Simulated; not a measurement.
## Structure search for Zr4Ge3Ir

Theory: DFT PBE, scalar-relativistic, plane waves, PAW. All cells share a 420 eV cutoff and Γ-centred k meshes spaced at most about 0.3 Å⁻¹ (about 0.25 or finer for metals, 2π included). No spin polarisation.

Formation energies are uncorrected and refer to the elements' standard structures at the same level.

All energies are static (0 K, no zero-point motion). Larger cells and other orderings weren't all tried, so the list isn't exhaustive. The k mesh leaves some 4 meV/atom of noise in the energy of each metallic cell. Spin–orbit coupling, which can matter for Ir, is left out.

Invented guesses were relaxed alike, and ends that match in structure were merged. ΔE counts from the first row. Coordination counts Ge atoms around Ir and Zr (those within 1.25 times the shortest such distance or 1.15 times the sum of covalent radii, 1.27 where that leaves under three; a plus sign parts nearer from farther groups; a slash parts the counts of unlike sites). The ends were matched against large subsets of the Crystallography Open Database and the Materials Project, so a missing match doesn't prove that a structure is unreported.

```tsv
#	reached from	type and space group	atoms	Å³/atom	coordination	ΔE (meV/atom)	gap on mesh (eV)	in databases
1	a cell proposed by chemical analogy	Pm (No. 6)	8	19.2	Zr 4+1/5/6, Ir 2	0	0.00	no match
2	a cell proposed by chemical analogy	I4/mcm (No. 140)	16	18.6	Zr 5, Ir 4	2	0.00	no match
3	a cell proposed by chemical analogy	I4/mcm (No. 140)	16	18.4	Zr 6, Ir 4	88	0.00	no match
4	a cell proposed by chemical analogy	P6_322 (No. 182)	16	18.8	Zr 5/6, Ir 6	92	0.00	no match
5	CrFe3Sb4 type (P-3m1)	P-3m1 (No. 164)	8	20.6	Zr 3/6, Ir 2	94	0.00	no match
```

The first two are tied within the noise. The first: Space group Pm (No. 6), monoclinic, a = 5.437 Å, b = 3.945 Å, c = 7.174 Å, β = 90.3°. Around Zr on its first site lie 2 Ir at 2.76 Å, 4 Ge at 2.78–2.95 Å and 1 Ge at 3.15 Å; Zr on its second site is surrounded by 1 Ir at 2.72 Å, 4 Ge at 2.82 Å, 1 Ir at 3.03 Å and 1 Ge at 3.08 Å; Zr on its third site is surrounded by 5 Ge at 2.76–2.82 Å, 1 Ir at 2.99 Å and 1 Ge at 3.00 Å; Ge on its first site is surrounded by 2 Ge at 2.68 Å, 5 Zr at 2.79–2.82 Å and 2 Zr at 3.01–3.15 Å; Ir is surrounded by 2 Ge at 2.61 Å, 5 Zr at 2.72–2.76 Å and 2 Zr at 2.99–3.03 Å; 3 more sites not described. Its energy over the elements is −0.80 eV/atom. It lies below the elements, which doesn't yet make it stable against other compounds or structures. An observed structure of this formula, if there is one, may be missing.

```cif
data_structure
_symmetry_space_group_name_H-M 'Pm'
_symmetry_Int_Tables_number 6
_cell_length_a 5.4373
_cell_length_b 3.9454
_cell_length_c 7.1744
_cell_angle_alpha 90.000
_cell_angle_beta 90.339
_cell_angle_gamma 90.000
_cell_volume 153.90
loop_
_atom_site_label
_atom_site_type_symbol
_atom_site_symmetry_multiplicity
_atom_site_Wyckoff_symbol
_atom_site_fract_x
_atom_site_fract_y
_atom_site_fract_z
_atom_site_occupancy
Zr1 Zr 1 b 0.86794 0.50000 0.83210 1
Zr2 Zr 1 a 0.11812 0.00000 0.17300 1
Zr3 Zr 1 a 0.37389 0.00000 0.68125 1
Zr4 Zr 1 b 0.63296 0.50000 0.31113 1
Ge1 Ge 1 b 0.15613 0.50000 0.45248 1
Ge2 Ge 1 a 0.85010 0.00000 0.54962 1
Ge3 Ge 1 b 0.35298 0.50000 0.95728 1
Ir1 Ir 1 a 0.64788 0.00000 0.04314 1
```

The second: Space group I4/mcm (No. 140), tetragonal, a = 6.606 Å, c = 13.663 Å. Around Zr lie 5 Ge at 2.80–2.90 Å, 2 Zr at 3.00–3.11 Å, 2 Ir at 3.25 Å and 6 Zr at 3.38–3.51 Å; Ge on a site of symmetry m2m has 2 Ir at 2.54 Å, 1 Ge at 2.65 Å and 6 Zr at 2.80–2.90 Å; Ge on a site of symmetry 422 has 8 Zr at 2.81 Å and 2 Ir at 3.42 Å; Ir is surrounded by 4 Ge at 2.54 Å, 8 Zr at 3.25 Å and 2 Ge at 3.42 Å. Counting Ge atoms around Ir and Zr, the first has Zr 4+1/5/6, Ir 2 and the second has Zr 5, Ir 4. Cells relaxed within their symmetry can be saddle points.

```cif
data_structure
_symmetry_space_group_name_H-M 'P 1'
_symmetry_Int_Tables_number 1
_cell_length_a 8.2757
_cell_length_b 8.2757
_cell_length_c 8.2757
_cell_angle_alpha 132.954
_cell_angle_beta 132.954
_cell_angle_gamma 68.726
_cell_volume 298.10
loop_
_atom_site_label
_atom_site_type_symbol
_atom_site_fract_x
_atom_site_fract_y
_atom_site_fract_z
_atom_site_occupancy
Zr1 Zr 0.50684 0.00684 0.82156 1
Zr2 Zr 0.00684 0.18529 0.50000 1
Zr3 Zr 0.31471 0.49316 0.50000 1
Zr4 Zr 0.81471 0.31471 0.82156 1
Zr5 Zr 0.68529 0.50684 0.50000 1
Zr6 Zr 0.99316 0.81471 0.50000 1
Zr7 Zr 0.49316 0.99316 0.17844 1
Zr8 Zr 0.18529 0.68529 0.17844 1
Ge1 Ge 0.85817 0.35817 0.21633 1
Ge2 Ge 0.14183 0.64183 0.78367 1
Ge3 Ge 0.35817 0.14183 0.50000 1
Ge4 Ge 0.64183 0.85817 0.50000 1
Ge5 Ge 0.75000 0.75000 0.00000 1
Ge6 Ge 0.25000 0.25000 0.00000 1
Ir1 Ir 0.00000 0.00000 0.00000 1
Ir2 Ir 0.50000 0.50000 0.00000 1
```
